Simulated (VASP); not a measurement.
# PbSnO3 in VASP: one cell, several levels of theory, part 2 of 2

The system is PbSnO3 built on the cubic perovskite prototype, a generated structure that needn't be the ground state.

VASP 6.6.1, plane waves, PAW.

**3. r2SCAN**

Contents of INCAR:

```
ENCUT = 520.000000
SIGMA = 0.010000
EDIFF = 1.00e-07
ALGO = Normal
METAGGA = R2SCAN
PREC = Accurate
IBRION = -1
ISIF = 2
ISMEAR = 0
NBANDS = 31
NELM = 120
NSW = 0
LASPH = .TRUE.
LCHARG = .FALSE.
LWAVE = .FALSE.
LREAL = .FALSE.
```

Contents of KPOINTS:

```
KPOINTS created by Atomic Simulation Environment
0
Gamma
6 6 6
0 0 0
```

Contents of KPOINTS_OPT:

```
special points
5
Reciprocal
0.0000000000 0.0000000000 0.0000000000 1
0.0000000000 0.5000000000 0.0000000000 1
0.5000000000 0.5000000000 0.0000000000 1
0.5000000000 0.5000000000 0.5000000000 1
0.0000000000 0.5000000000 0.5000000000 1
```

Contents of POSCAR:

```
Pb Sn O
 1.0000000000000000
     4.0755601958636696    0.0000000000000000   -0.0000000000000000
     0.0000000000000000    4.0755601958636696    0.0000000000000000
    -0.0000000000000000    0.0000000000000000    4.0755601958636696
 Pb  Sn  O
   1   1   3
Cartesian
  0.0000000000000000 -0.0000000000000000  0.0000000000000000
  2.0377800979318348  2.0377800979318348  2.0377800979318348
  2.0377800979318348  2.0377800979318348 -0.0000000000000000
  2.0377800979318348  0.0000000000000000  2.0377800979318348
 -0.0000000000000000  2.0377800979318348  2.0377800979318348
```

The run is started by

```console
> mpirun -np 1 vasp_std
```

Standard output, without the iteration lines:

```text
POSCAR found type information on POSCAR PbSnO
 POSCAR found :  3 types and       5 ions
 -----------------------------------------------------------------------------
|                                                                             |
|                                                                             |
|     You enforced a specific xc type in the INCAR file but a different       |
|     I HOPE YOU KNOW WHAT YOU ARE DOING!                                     |
|                                                                             |
 -----------------------------------------------------------------------------

 LDA part: xc-table for (None), standard interpolation
 POSCAR, INCAR and KPOINTS ok, starting setup
 FFT: planning ... GRIDC
 FFT: planning ... GRID_SOFT
 FFT: planning ... GRID
 WAVECAR not read
 entering main loop
 Start KPOINTS_OPT (optional k-point list driver)
k-point batch [1-5\5]
```

OSZICAR:

```text
N       E                     dE             d eps       ncg     rms          rms(c)
DAV:   1     0.500040891804E+03    0.50004E+03   -0.23011E+04  1293   0.218E+03
DAV:   2    -0.402630161725E+02   -0.54030E+03   -0.50664E+03  1328   0.584E+02
DAV:   3    -0.120094070117E+03   -0.79831E+02   -0.77556E+02  1481   0.210E+02
DAV:   4    -0.123865187759E+03   -0.37711E+01   -0.37554E+01  1416   0.486E+01
DAV:   5    -0.124005554719E+03   -0.14037E+00   -0.14034E+00  1645   0.989E+00    0.140E+01
DAV:   6    -0.106296673519E+03    0.17709E+02   -0.13489E+01  1859   0.635E+01    0.545E+00
DAV:   7    -0.106655319686E+03   -0.35865E+00   -0.25156E+00  1488   0.936E+00    0.343E+00
DAV:   8    -0.106754235945E+03   -0.98916E-01   -0.48749E-01  1814   0.962E+00    0.139E+00
DAV:   9    -0.106706026700E+03    0.48209E-01   -0.21089E-01  1867   0.525E+00    0.286E-01
DAV:  10    -0.106707380592E+03   -0.13539E-02   -0.19932E-02  1430   0.908E-01    0.227E-01
DAV:  11    -0.106707796598E+03   -0.41601E-03   -0.68267E-03  1848   0.783E-01    0.154E-01
DAV:  12    -0.106707438420E+03    0.35818E-03   -0.87712E-04  1817   0.268E-01    0.746E-02
DAV:  13    -0.106707355261E+03    0.83159E-04   -0.25940E-04  1716   0.122E-01    0.216E-02
DAV:  14    -0.106707349445E+03    0.58156E-05   -0.27797E-05  1856   0.338E-02    0.104E-02
DAV:  15    -0.106707348194E+03    0.12510E-05   -0.42969E-06  1875   0.190E-02    0.199E-03
DAV:  16    -0.106707348113E+03    0.81431E-07   -0.92346E-07  1876   0.654E-03
   1 F= -.10670735E+03 E0= -.10670735E+03  d E =-.754423E-16
       N       E                     dE             ncg
DAV:   1     0.322968047170E+04   -0.46130E+04      340
DAV:   2     0.671263683054E+03   -0.25584E+04      325
DAV:   3     0.294896716766E+03   -0.37637E+03      368
DAV:   4     0.277513123680E+03   -0.17384E+02      352
DAV:   5     0.276902971389E+03   -0.61015E+00      439
DAV:   6     0.276885516377E+03   -0.17455E-01      383
DAV:   7     0.276884382501E+03   -0.11339E-02      478
DAV:   8     0.276884374312E+03   -0.81890E-05      375
DAV:   9     0.276884374100E+03   -0.21168E-06      335
DAV:  10     0.276884374088E+03   -0.12100E-07      232
```

OUTCAR, selected sections:

```text
k-points           NKPTS =     20   k-points in BZ     NKDIM =     20   number of bands    NBANDS=     31

   NELECT =      46.0000    total number of electrons

   dimension x,y,z NGX =    30 NGY =   30 NGZ =   30
   dimension x,y,z NGXF=    60 NGYF=   60 NGZF=   60

  energy-cutoff  :      520.00
  volume of cell :       67.70
      direct lattice vectors                 reciprocal lattice vectors
     4.075560196  0.000000000  0.000000000     0.245365042  0.000000000  0.000000000
     0.000000000  4.075560196  0.000000000     0.000000000  0.245365042  0.000000000
     0.000000000  0.000000000  4.075560196     0.000000000  0.000000000  0.245365042

 k-points in reciprocal lattice and weights: KPOINTS created by Atomic Simulation Env
   0.00000000  0.00000000  0.00000000       0.005
   0.16666667  0.00000000  0.00000000       0.028
   0.33333333  0.00000000  0.00000000       0.028
   0.50000000  0.00000000  0.00000000       0.014
   0.16666667  0.16666667  0.00000000       0.056
   0.33333333  0.16666667  0.00000000       0.111
   0.50000000  0.16666667  0.00000000       0.056
   0.33333333  0.33333333  0.00000000       0.056
[... 12 more k-points ...]

 E-fermi :   6.0510

 k-point     1 :       0.0000    0.0000    0.0000
  band No.  band energies     occupation
      1     -15.3034      2.00000
      2     -15.3034      2.00000
      3     -14.1531      2.00000
      4     -14.1531      2.00000
      5     -14.1531      2.00000
      6     -13.1739      2.00000
      7     -10.1481      2.00000
      8     -10.1481      2.00000
      9      -9.8875      2.00000
     10      -9.8875      2.00000
     11      -9.8875      2.00000
     12      -9.3513      2.00000
     13      -9.3513      2.00000
     14       0.1481      2.00000
     15       0.7419      2.00000
     16       0.7419      2.00000
     17       0.7419      2.00000
     18       4.6529      2.00000
     19       4.6529      2.00000
     20       4.6529      2.00000
     21       4.8831      2.00000
     22       4.8831      2.00000
     23       4.8831      2.00000
     24       8.2428      0.00000
     25      13.6048      0.00000
     26      13.6048      0.00000
     27      13.6048      0.00000
     28      16.4934      0.00000
     29      16.4934      0.00000
     30      19.4650      0.00000
     31      19.4650      0.00000

 k-point     2 :       0.1667    0.0000    0.0000
  band No.  band energies     occupation
      1     -15.3012      2.00000
      2     -15.2087      2.00000
      3     -14.1581      2.00000
      4     -14.1581      2.00000
      5     -14.1527      2.00000
      6     -13.0532      2.00000
      7     -10.2789      2.00000
      8     -10.1106      2.00000
      9      -9.8962      2.00000
     10      -9.8962      2.00000
     11      -9.8876      2.00000
     12      -9.5895      2.00000
     13      -9.3949      2.00000
     14      -0.3281      2.00000
     15       0.8696      2.00000
     16       0.8696      2.00000
     17       1.2434      2.00000
     18       4.5919      2.00000
     19       4.5919      2.00000
     20       4.6840      2.00000
     21       4.8245      2.00000
     22       4.8817      2.00000
     23       4.8817      2.00000
     24       9.0714      0.00000
     25      12.3324      0.00000
     26      13.2889      0.00000
     27      13.2889      0.00000
     28      16.8863      0.00000
     29      17.6163      0.00000
     30      19.2824      0.00000
     31      19.2824      0.00000

 k-point     3 :       0.3333    0.0000    0.0000
  band No.  band energies     occupation
      1     -15.2970      2.00000
      2     -15.0150      2.00000
      3     -14.1680      2.00000
      4     -14.1680      2.00000
      5     -14.1519      2.00000
      6     -12.6495      2.00000
      7     -10.9551      2.00000
      8     -10.0172      2.00000
      9      -9.9135      2.00000
     10      -9.9135      2.00000
     11      -9.8878      2.00000
     12      -9.7956      2.00000
     13      -9.5004      2.00000
     14      -0.7451      2.00000
     15       1.1561      2.00000
     16       1.1561      2.00000
     17       1.5201      2.00000
     18       4.3543      2.00000
     19       4.3543      2.00000
     20       4.7121      2.00000
     21       4.9640      2.00000
     22       4.9640      2.00000
     23       5.2500      2.00000
     24      10.0580      0.00000
     25      11.3219      0.00000
     26      12.7384      0.00000
     27      12.7384      0.00000
     28      17.8163      0.00000
     29      18.6966      0.00000
     30      19.0305      0.00000
     31      19.0305      0.00000

 k-point     4 :       0.5000    0.0000    0.0000
  band No.  band energies     occupation
      1     -15.2949      2.00000
      2     -14.9172      2.00000
      3     -14.1730      2.00000
      4     -14.1730      2.00000
      5     -14.1515      2.00000
      6     -11.9805      2.00000
      7     -11.8274      2.00000
      8      -9.9520      2.00000
      9      -9.9221      2.00000
     10      -9.9221      2.00000
     11      -9.8879      2.00000
     12      -9.8229      2.00000
     13      -9.5721      2.00000
     14      -0.8860      2.00000
     15       1.3211      2.00000
     16       1.3211      2.00000
     17       1.5307      2.00000
     18       4.2011      2.00000
     19       4.2011      2.00000
     20       4.6580      2.00000
     21       5.0182      2.00000
     22       5.0182      2.00000
     23       5.8068      2.00000
     24       9.3055      0.00000
     25      12.3257      0.00000
     26      12.4930      0.00000
     27      12.4930      0.00000
     28      17.6778      0.00000
     29      18.4081      0.00000
     30      18.9256      0.00000
     31      18.9256      0.00000

 k-point     5 :       0.1667    0.1667    0.0000
  band No.  band energies     occupation
      1     -15.2557      2.00000
      2     -15.1525      2.00000
      3     -14.1634      2.00000
      4     -14.1583      2.00000
      5     -14.1574      2.00000
      6     -12.9447      2.00000
      7     -10.3407      2.00000
      8     -10.1628      2.00000
      9      -9.9071      2.00000
     10      -9.8975      2.00000
     11      -9.8937      2.00000
     12      -9.6815      2.00000
     13      -9.5290      2.00000
     14      -0.6026      2.00000
     15       0.8314      2.00000
     16       0.9877      2.00000
     17       1.5729      2.00000
     18       4.4525      2.00000
     19       4.6031      2.00000
     20       4.6314      2.00000
     21       4.8262      2.00000
     22       5.0015      2.00000
     23       5.0663      2.00000
     24       9.6621      0.00000
     25      11.9793      0.00000
     26      12.6075      0.00000
     27      12.9854      0.00000
     28      17.3458      0.00000
     29      18.3448      0.00000
     30      18.9394      0.00000
     31      19.1389      0.00000

 k-point     6 :       0.3333    0.1667    0.0000
  band No.  band energies     occupation
      1     -15.2371      2.00000
      2     -14.9591      2.00000
      3     -14.1741      2.00000
      4     -14.1681      2.00000
      5     -14.1574      2.00000
      6     -12.5772      2.00000
      7     -10.9760      2.00000
      8     -10.1315      2.00000
      9      -9.9246      2.00000
     10      -9.9118      2.00000
     11      -9.8943      2.00000
     12      -9.8149      2.00000
     13      -9.6179      2.00000
     14      -0.8479      2.00000
     15       0.4231      2.00000
     16       1.2503      2.00000
     17       2.3590      2.00000
     18       4.1105      2.00000
     19       4.4414      2.00000
     20       4.7128      2.00000
     21       4.8763      2.00000
     22       5.1662      2.00000
     23       5.4402      2.00000
     24      10.2922      0.00000
     25      11.6548      0.00000
     26      12.2738      0.00000
     27      12.4405      0.00000
     28      17.8570      0.00000
     29      18.5870      0.00000
     30      18.8357      0.00000
     31      18.9542      0.00000

[... the tables of k-points 7 to 20 left out ...]

  Total        0.2890259      0.2890259      0.2890259      0.0000000      0.0000000     -0.0000000
  in kB        6.8404612      6.8404612      6.8404612      0.0000000      0.0000000     -0.0000000
  external PRESSURE =       6.8404612 kB  Pullay stress =       0.0000000 kB

 POSITION                                       TOTAL-FORCE (eV/Angst)
 -----------------------------------------------------------------------------------
      0.00000      0.00000      0.00000         0.000000      0.000000      0.000000
      2.03778      2.03778      2.03778         0.000000      0.000000      0.000000
      2.03778      2.03778      0.00000         0.000000      0.000000      0.000000
      2.03778      0.00000      2.03778         0.000000      0.000000      0.000000
      0.00000      2.03778      2.03778         0.000000      0.000000      0.000000
 -----------------------------------------------------------------------------------
    total drift:                                0.000000      0.000000     -0.000000

  FREE ENERGIE OF THE ION-ELECTRON SYSTEM (eV)
  ---------------------------------------------------
  free  energy   TOTEN  =      -106.7073481129 eV

  energy  without entropy=     -106.7073481129  energy(sigma->0) =     -106.70734811
```

Hardware: 1 MPI rank of Intel Xeon Platinum 8488C, shared host.

The levels at the points of KPOINTS_OPT are read from vasprun.xml.

Band energies at the special points (eV, zero at the top of v, the last band that the electrons fill by count):

```csv
point,v−1,v,c,c+1
Γ,-1.12,-1.12,2.24,7.61
X,-0.98,-0.19,3.31,6.33
M,-0.64,0.00,5.32,5.34
R,-0.03,-0.03,6.87,6.87
```

Gap with r2SCAN: 2.24 eV, valence top at M, conduction bottom at Γ. Least direct gap: 3.36 eV. The pressure is 0.68 GPa; the forces vanish within 0.01 eV/Å.

**4. What came out**

The summary covers parts 1 to 2.

```
 level  gap (eV)  pressure (GPa)  unnamed: gap (eV)  unnamed: pressure (GPa)
   PBE      1.47            5.90              1.48                    5.55
r2SCAN      2.24            0.68              2.22                    0.01
```

The gap runs from 1.47 eV (PBE) to 2.24 eV (r2SCAN). Spin-orbit coupling is left out, though the cell holds Pb (Z = 82); in an element this heavy it can shift bands and gaps by tenths of an eV. The pressure is highest with PBE (5.9 GPa) and lowest with r2SCAN (0.7 GPa), which orders the cells that they would relax to. The two programs agree on the gap within 0.04 eV, far less than the spread between functionals. Each program uses its own PAW datasets and cutoff.

Wall times with 5 atoms in the input: PBE single point, 40 s; r2SCAN single point, 2.2 min. They ran on one MPI rank of Intel Xeon Platinum 8488C. This isn't a like-for-like benchmark. The machines were shared with other jobs, which can slow a run.
